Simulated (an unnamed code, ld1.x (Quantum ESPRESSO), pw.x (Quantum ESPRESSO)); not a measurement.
# N: does the RRKJ potential hold in the solid?

- Element: N
- Generator: ld1.x (Quantum ESPRESSO) 7.5
- Type: norm-conserving RRKJ (Kleinman–Bylander form)
- Functional: PBEsol
- Relativity: scalar-relativistic
- Frozen core: [He]
- Valence charge: 5
- Reference configuration: 2s2 2p3
- Partial waves: 2s (bound): rc 1.00 bohr; 3d channel at 0.1 Ry: rc 2.10 bohr; 2p (bound): rc 2.15 bohr
- Local potential: the p channel
- Core correction: none
- rho0: 0.02

Crystal test: bcc N in pw.x 7.5, no spin, 18³ k-points, Fermi–Dirac smearing 0.01 Ry, cutoffs 110/440 Ry. The reference is all-electron LAPW (unnamed code) with the same functional, mesh and smearing; V0 and B0 come from Birch–Murnaghan fits to the pressures at five volumes. Errors are pseudo minus all-electron; Δ is the rms difference of the E(V) curves that follow from these fits, minima aligned, over ±6 % about the mean V0. Mesh and smearing are coarse, so the numbers serve the comparison and aren't converged zero-temperature values; the lattice is a test structure that the element need not adopt. Spin polarisation is left out.

All-electron: a0 = 2.395 Å (V0 = 6.87 Å³/atom), B0 = 214.6 GPa.

**Question.** How far does the potential miss the all-electron equation of state?

**Answer.** mean pressure error (GPa): +26.80. The pressure does not cross zero within the volumes sampled, so no fit is given. The largest radius (2.15 bohr) exceeds half the bond length (1.96 bohr), so the spheres overlap, which is one possible source of error among others. This is a poor potential for the solid.

```
V (Å³/atom)  P all-electron (GPa)  P pseudo (GPa)
      6.552                 11.27           42.93
      6.725                  4.87           33.84
      6.897                 -0.77           25.79
      7.069                 -5.74           18.66
      7.242                -10.12           12.33
```

**Question.** At the middle volume, how do free energy and pressure move when the wave cutoff is lowered (ecutrho kept at four times it)?

**Answer.**

```csv
cutoff (Ry),shift of F (meV/atom),shift of P (GPa)
50,+597.9,-36.80
66,+151.2,-14.29
88,+13.5,-2.34
```

The run at the middle volume (195 k-points, 6 iterations) took about 15 s on one core of a shared host (Intel(R) Xeon(R) Platinum 8488C, 192 threads, 1488 GiB, load 99).
